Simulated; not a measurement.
Property card for Ga₂AsP

All numbers below come from DFT PBE, scalar-relativistic, plane waves, PAW.

Cutoff 420 eV; k points 8×8×6 on the computed 4-atom cell (Γ-centred); Gaussian smearing, width 0.02 eV; no spin polarisation.

The structure is relaxed at this level of theory with its symmetry kept, and needn't be the ground state of this composition.

```cif
data_structure
_symmetry_space_group_name_H-M 'P 1'
_symmetry_Int_Tables_number 1
_cell_length_a 3.9760
_cell_length_b 3.9760
_cell_length_c 5.6255
_cell_angle_alpha 90.000
_cell_angle_beta 90.000
_cell_angle_gamma 90.000
_cell_volume 88.93
loop_
_atom_site_label
_atom_site_type_symbol
_atom_site_fract_x
_atom_site_fract_y
_atom_site_fract_z
_atom_site_occupancy
Ga1 Ga 0.50000 0.00000 0.74095 1
Ga2 Ga 0.00000 0.50000 0.25905 1
P1 P 0.00000 0.00000 0.50000 1
As1 As 0.50000 0.50000 0.00000 1
```

| Item | Value |
| --- | --- |
| Space group | P-4m2 (No. 115) |
| Volume per atom | 22.23 Å³ |
| Formation energy from the elements' standard states (uncorrected) | -0.383 eV/atom |
| Kohn–Sham band gap | 0.81 eV, direct at Γ |
| Orbital (Löwdin) character of the top 1 eV of the valence band | As 4p 47 %, P 3p 28 %, Ga 4p 22 % |
| Orbital (Löwdin) character of the lowest 1 eV of the conduction band | Ga 4p 29 %, Ga 4s 27 %, P 3p 11 %, P 3s 11 %, As 4s 8 %, As 4p 8 %, unprojected 6 % |
| Electron masses at the edge by direction of the standard setting (m_e; one valley, along these axes only; no spin-orbit coupling) | x: 0.055; y: 0.055; z: 0.056 |
| Hole masses at the edge by direction of the standard setting (m_e; one valley, along these axes only; no spin-orbit coupling) | x: 2.7, 0.047; y: 2.7, 0.047; z: 0.38, 0.38 |
| Bulk modulus | 68 GPa |
| Its pressure derivative | 4.6 |
| Bader charge by site (e) | Ga (2 in the cell) 0.76, P (1 in the cell) -0.83, As (1 in the cell) -0.69 |

The cell was found from a structure generator's guess, not taken from experiment. Kohn–Sham gaps at this level usually fall short of measured ones. Löwdin shares on free-atom orbitals overweight diffuse shells in the empty bands.

Wall-clock times with 4 atoms in the input, where recorded: PBE cell relaxation, 74 s; PBE single point, 3.2 min. They ran on one thread of AMD EPYC 7R43 (Zen 3). Launch command: `dft run input.yaml --threads 1 --pin off --max-ram 2560MiB --backend cpu --events-out ev --progress --plain --runs-dir out`. This isn't a like-for-like benchmark. The hosts were shared with other jobs. The program was a development build.
